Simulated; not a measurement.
The guess for CdS₅ was proposed by analogy with related compounds (P2_12_12, No. 18). Its size is a guess.

```
Cd S
1.0
     4.20000    0.00000    0.00000
     0.00000    4.50000    0.00000
     0.00000    0.00000   14.30000
Cd S
2 10
Direct
  0.00000 0.00000 0.00000
  0.50000 0.50000 0.00000
  0.37500 0.69700 0.28300
  0.62500 0.30300 0.28300
  0.87500 0.30300 0.40700
  0.12500 0.69700 0.40700
  0.87500 0.80300 0.71700
  0.12500 0.19700 0.71700
  0.37500 0.19700 0.59300
  0.62500 0.80300 0.59300
  0.50000 0.00000 0.90500
  0.00000 0.50000 0.09500
```

Theory: DFT PBE, scalar-relativistic, plane waves, PAW. Cutoff 420 eV, Gaussian smearing, Γ-centred meshes. Cell and atoms relax first on a coarse mesh, the cell is then made exact in the group found at 0.06 to 0.08 Å, and last on a converged mesh; the steps can't lower the symmetry of their start. No spin polarisation.

A guess keeps its type if space group and coordination stay and the shape of the cell changes little (axis ratios within about 15 %, angles within 6°); the volume may change.

Task: Does it keep its structure type, or change into something else?

Result: It keeps its type. The symmetry stays P2_12_12 (No. 18). The volume per atom grows by 46.7 %, from 22.5 to 33.0 Å³. The shortest distance goes from 2.06 Å (S–S) to 1.97 Å (S–S). Counting neighbours within 15 % of an atom's shortest distance, the start has Cd 4, S 2/4 and the end Cd 4, S 2/4.

The last run used a 6×6×2 mesh (in the run's order of axes) for its 12-atom cell and Gaussian smearing of 0.02 eV. No dispersion correction is applied, so the spacing and binding between layers, chains or molecules are poorly described. A later test with randomly moved atoms ended 12 meV/atom lower on a coarse mesh, in P1 at a loose tolerance, which is no clear verdict on its stability.

In counts of neighbours, a slash parts the counts of unlike sites.

Time and hardware: 3 of the runs behind this (PBE cell relaxation; inputs of 12 atoms) took 74 s to 5.4 min of wall time each, on one thread of Intel Xeon 6975P-C (Granite Rapids). Launch command: `dft run input.yaml --threads 1 --pin off --max-ram 2560MiB --backend cpu --events-out ev --progress --plain --runs-dir out`. The hosts were shared, and the program was a development build.
